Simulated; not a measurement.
Here is an unrelaxed guess for VCoC6N6.

```cif
data_structure
_symmetry_space_group_name_H-M 'Fm-3m'
_symmetry_Int_Tables_number 225
_cell_length_a 10.1890
_cell_length_b 10.1890
_cell_length_c 10.1890
_cell_angle_alpha 90.000
_cell_angle_beta 90.000
_cell_angle_gamma 90.000
_cell_volume 1057.78
loop_
_atom_site_label
_atom_site_type_symbol
_atom_site_symmetry_multiplicity
_atom_site_Wyckoff_symbol
_atom_site_fract_x
_atom_site_fract_y
_atom_site_fract_z
_atom_site_occupancy
V1 V 4 a 0.00000 0.00000 0.00000 1
Co1 Co 4 b 0.50000 0.00000 0.00000 1
C1 C 24 e 0.18814 0.00000 0.00000 1
N1 N 24 e 0.30297 0.00000 0.00000 1
```

Computed with DFT PBE, scalar-relativistic, plane waves, PAW. Plane waves to 420 eV, a k mesh through Γ of 4×4×4 on the computed 14-atom cell and Gaussian smearing (0.10 eV); collinear spin from starting moments 2.0 3.0 0.0 0.0 0.0 0.0 0.0 0.0 0.0 0.0 0.0 0.0 0.0 0.0 μB.

Energies over the elements count from the elements' standard structures at the same level (N₂ as a molecule), with no fitted energy shifts.

Task: Estimate its pressure, forces and energy as it stands.

Result: The pressure is 2.7 GPa (it wants to expand), the largest force is 2.71 eV/Å, and the energy is +0.52 eV/atom against the elements. The shortest distance is 1.17 Å.

Task: Is it a good guess?

Result: A fair one: relaxing gains about 0.15 eV/atom (the start's value is from the coarse mesh, so the gain is rough) in 11 ionic steps and ends at +0.38 eV/atom on the finer mesh. The symmetry stays Fm-3m (No. 225). The volume per atom grows by 2.3 %, from 18.9 to 19.3 Å³. The shortest distance stays 1.17 Å (C–N). Conventional cell: a = 10.265 Å. Around V lie 6 C at 2.10 Å; around Co lie 6 N at 1.87 Å; C has 1 N at 1.17 Å and 1 V at 2.10 Å; around N lie 1 C at 1.17 Å and 1 Co at 1.87 Å.

The last run used collinear spin, a 6×6×6 mesh for its 14-atom cell and Gaussian smearing of 0.10 eV. The reference form of C is held partly by dispersion forces, which this level lacks. The magnetic state reached may not be the lowest. The relaxation can't lower the symmetry of the start, and the grade says only how near the guess is to its own end. A structure relaxed within its symmetry needn't be a true minimum.

Wall times with 14 atoms in the input, where recorded: PBE single point, 1.8 min; PBE cell relaxation (2 runs), 5.9 to 7 min each. They ran on one thread of Intel Xeon at 2.5 GHz (Skylake/Cascade Lake). Launch command: `dft run input.yaml --threads 1 --pin off --max-ram 2560MiB --backend cpu --events-out ev --progress --plain --runs-dir out`. Each time covers all that its run computed. The hosts were shared, and the program was a development build.
